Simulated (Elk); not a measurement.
# Band table of a virtual crystal with nuclear charges 20.59

```
cell (Å)
  0.0000 2.5167 2.5167
  2.5167 0.0000 2.5167
  2.5167 2.5167 0.0000
atom  nuclear charge  fractional position
  1  20.59  0.0000 0.0000 0.0000
```

This is a prototype cell at a chosen volume, and whether it is the ground state is a separate question.

All numbers are PBEsol results (scalar-relativistic) from Elk 11.2.3 (with local patches), with a Γ-centred 13×13×13 k mesh, Fermi–Dirac smearing of 0.054 eV, R·Kmax = 7.5, lmax = 8, sphere radii Z=20.59 2.60 bohr, no spin polarisation. Methods: all-electron APW+lo with Dirac cores.

This run: fcc structure.

Fractional nuclear charges stand for the mean of neighbouring elements (virtual-crystal approximation).

Elk's basis wasn't converged run by run.

Path points, in fractions of the reciprocal vectors: Γ (0.000, 0.000, 0.000), X (0.500, 0.000, 0.500), U (0.625, 0.250, 0.625), K (0.375, 0.375, 0.750), L (0.500, 0.500, 0.500), W (0.500, 0.250, 0.750). The distance column jumps between branches of the path. Levels in eV from the Fermi level; bands 5 to 10, counted from the lowest band of the run. The gap is zero.

```
# k(1/Å) point b5 b6 b7 b8 b9 b10
0.000 Γ -4.69 1.69 1.69 1.69 2.84 2.84
0.178 - -4.55 1.57 1.75 1.75 2.72 2.88
0.357 - -4.13 1.26 1.93 1.93 2.40 2.96
0.535 - -3.48 0.85 1.95 2.22 2.22 3.11
0.713 - -2.67 0.45 1.49 2.62 2.62 3.27
0.892 - -1.83 0.12 1.19 3.10 3.10 3.42
1.070 - -1.23 -0.09 1.18 3.53 3.56 3.56
1.248 X -1.04 -0.17 1.28 3.57 3.76 3.76
1.395 - -0.97 -0.14 1.17 3.44 3.73 3.95
1.543 - -0.76 -0.10 0.95 3.14 3.63 4.45
1.690 U -0.45 -0.13 0.72 2.81 3.48 5.00
2.454 K -0.45 -0.13 0.72 2.81 3.48 5.00
2.620 - -0.55 0.08 0.53 2.48 3.23 4.47
2.785 - -1.21 0.47 0.58 2.28 2.95 4.20
2.951 - -2.06 0.54 1.08 2.20 2.64 3.88
3.116 - -2.90 0.74 1.50 2.26 2.34 3.46
3.282 - -3.64 1.02 1.77 2.08 2.41 3.07
3.447 - -4.21 1.34 1.82 1.87 2.60 2.88
3.613 - -4.57 1.60 1.74 1.74 2.78 2.84
3.778 Γ -4.69 1.69 1.69 1.69 2.84 2.84
3.958 - -4.54 1.58 1.75 1.75 2.80 2.80
4.138 - -4.12 1.28 1.85 1.85 2.75 2.75
4.319 - -3.47 0.90 1.86 1.86 2.87 2.87
4.499 - -2.66 0.50 1.75 1.75 3.16 3.16
4.679 - -1.87 0.13 1.64 1.64 3.45 3.45
4.859 L -1.46 -0.08 1.60 1.60 3.58 3.58
5.006 - -1.37 -0.11 1.51 1.66 3.56 3.67
5.153 - -1.11 -0.17 1.28 1.85 3.51 3.93
5.301 - -0.71 -0.25 0.96 2.11 3.45 4.33
5.448 - -0.30 -0.25 0.65 2.34 3.45 4.84
5.595 - -0.31 0.15 0.42 2.36 3.64 5.36
5.742 W -0.30 0.33 0.33 2.32 3.78 5.64
5.898 - -0.45 0.11 0.59 2.54 3.77 4.99
6.054 - -0.73 -0.04 0.89 3.01 3.76 4.39
6.210 - -0.96 -0.14 1.16 3.42 3.76 3.94
6.366 X -1.04 -0.17 1.28 3.57 3.76 3.76
```

Cost: the Elk run behind this took 12 s on one thread of Arm Neoverse N1. Command: `OMP_NUM_THREADS=1 elk`. The host was shared with other jobs, which can slow a run.
